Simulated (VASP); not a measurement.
# H₂S: molecular dynamics at constant energy

H₂S, molecule in box, 3 atoms in the cell. PBE, molecular dynamics; PAW potentials S, H (PBE set).

Ensemble: NVE; Starting temperature (K): 1000; Hydrogen mass (amu): natural.

## Input

INCAR:
```
GGA = PE
PREC = Normal
ENCUT = 260
EDIFF = 1E-6
NELMIN = 4
NELM = 60
ALGO = Normal
LREAL = Auto
LASPH = T
ISMEAR = 0
SIGMA = 0.05
ISYM = 0
LWAVE = F
LCHARG = F
IBRION = 0
NSW = 160
POTIM = 0.25
TEBEG = 1000
MDALGO = 1
ANDERSEN_PROB = 0.0
ISIF = 0
RANDOM_SEED = 595652 0 0
NCORE = 4
```

KPOINTS:
```
k-points
0
Gamma
  1 1 1
```

POSCAR:
```
H2S
1.0
   11.0000000000      0.0000000000      0.0000000000
    0.0000000000     11.0000000000      0.0000000000
    0.0000000000      0.0000000000     10.0000000000
S H
1 2
Direct
    0.5506772700      0.4636454500      0.5359100000
    0.5145318200      0.5798545500      0.5277600000
    0.4516863600      0.4239636400      0.4708900000
```

Commands:
```
cat potpaw_PBE.64/S/POTCAR potpaw_PBE.64/H/POTCAR > POTCAR
mpirun -np 4 vasp_gam > vasp.out
```

## Result

- Spread of the conserved energy (meV/atom): 0.25
- Rise of the mean potential energy above the start (meV/atom): 34.5
- Mean temperature (K): 594
- Electronic steps per ionic step after the first: 4.5

Course of the run:

| Time (fs) | Temperature (K) | Potential energy less the first (meV/atom) | Conserved energy less the first (meV/atom) |
|---|---|---|---|
| 0 | 993 | 0.0 | 0.00 |
| 3 | 348 | 55.8 | 0.22 |
| 6 | 777 | 18.6 | 0.07 |
| 9 | 230 | 66.0 | 0.21 |
| 12 | 969 | 2.0 | 0.03 |
| 16 | 369 | 54.0 | 0.24 |
| 18 | 846 | 12.7 | 0.03 |
| 22 | 205 | 68.1 | 0.20 |
| 25 | 719 | 23.7 | 0.10 |
| 28 | 581 | 35.6 | 0.15 |
| 31 | 872 | 10.5 | 0.02 |
| 34 | 356 | 55.0 | 0.18 |
| 37 | 487 | 43.7 | 0.15 |
| 40 | 747 | 21.2 | 0.05 |

The mean temperature lies below the starting 1000 K, since the atoms start on their sites and part of their kinetic energy turns into potential energy.

REPORT:
```
MDALGO =   1
         ANDERSEN_PROB =  0.00000000
               SCALING =       0
                 CNEXP =     9.000   14.000
           RANDOM_SEED =            595652                0                0

   original number of atomic DOF:          6
   number of independent constraints:      0
   number of active DOF:                   6

========================================
         MD step No.       1
========================================

  Atomic velocities initialized by STEP_tb

  >Energies
                    E_tot             E_pot             E_kin               EPS                ES
   e_b>   -0.10879582E+02   -0.11136173E+02    0.25659104E+00    0.00000000E+00    0.00000000E+00

  >Temperature
               T_sim     T_inst
   tmprt>   1000.000    992.532

  >Thermostat, num. of collisions:                0

           RANDOM_SEED =            595652               36                0

[... steps left out ...]

========================================
         MD step No.     160
========================================

  >Energies
                    E_tot             E_pot             E_kin               EPS                ES
   e_b>   -0.10879423E+02   -0.11072587E+02    0.19316480E+00    0.00000000E+00    0.00000000E+00

  >Temperature
               T_sim     T_inst
   tmprt>   1000.000    747.190

  >Thermostat, num. of collisions:                0

           RANDOM_SEED =            595652             2898                0
```

OSZICAR:
```
N       E                     dE             d eps       ncg     rms          rms(c)
DAV:   1     0.409849069986E+02    0.40985E+02   -0.13564E+03    24   0.267E+02
DAV:   2    -0.259880939986E+01   -0.43584E+02   -0.43584E+02    16   0.822E+01
DAV:   3    -0.116031877242E+02   -0.90044E+01   -0.90044E+01    24   0.509E+01
DAV:   4    -0.116565297364E+02   -0.53342E-01   -0.53342E-01    24   0.443E+00
DAV:   5    -0.116565837030E+02   -0.53967E-04   -0.53967E-04    32   0.152E-01    0.109E+01
DAV:   6    -0.112781455982E+02    0.37844E+00   -0.51693E-01    24   0.384E+00    0.632E+00
DAV:   7    -0.111332500630E+02    0.14490E+00   -0.54470E-01    24   0.400E+00    0.114E+00
DAV:   8    -0.111243160510E+02    0.89340E-02   -0.24412E-02    24   0.114E+00    0.532E-01
DAV:   9    -0.111248058871E+02   -0.48984E-03   -0.12959E-03    24   0.233E-01    0.212E-01
DAV:  10    -0.111269762573E+02   -0.21704E-02   -0.19589E-03    24   0.273E-01    0.114E-01
DAV:  11    -0.111295256089E+02   -0.25494E-02   -0.12717E-03    16   0.191E-01    0.163E-01
DAV:  12    -0.111327949308E+02   -0.32693E-02   -0.71058E-04    16   0.118E-01    0.305E-02
[... left out ...]
    155 T=   934. E= -.10879573E+02 F= -.11121085E+02 E0= -.11121085E+02  EK= 0.24151E+00 SP= 0.00E+00 SK= 0.00E+00
    159 T=   821. E= -.10879505E+02 F= -.11091635E+02 E0= -.11091635E+02  EK= 0.21213E+00 SP= 0.00E+00 SK= 0.00E+00
[... last step whole ...]
       N       E                     dE             d eps       ncg     rms          rms(c)
DAV:   1    -0.110725842676E+02    0.19050E-01   -0.42632E-03    16   0.449E-01    0.615E-03
DAV:   2    -0.110725869386E+02   -0.26710E-05   -0.25223E-05    32   0.475E-02    0.511E-03
DAV:   3    -0.110725870560E+02   -0.11744E-06   -0.20861E-08    16   0.118E-03    0.361E-03
DAV:   4    -0.110725873474E+02   -0.29141E-06   -0.41690E-08    24   0.133E-03
    160 T=   747. E= -.10879423E+02 F= -.11072587E+02 E0= -.11072587E+02  EK= 0.19316E+00 SP= 0.00E+00 SK= 0.00E+00
```

Limits: 40 fs of 3 atoms are too short for converged averages; so short a run can't show a slow drift of the energy.

VASP 6.6.1 took 115 s on 4 cores (Intel Xeon Platinum 8488C (Sapphire Rapids)), a shared host.
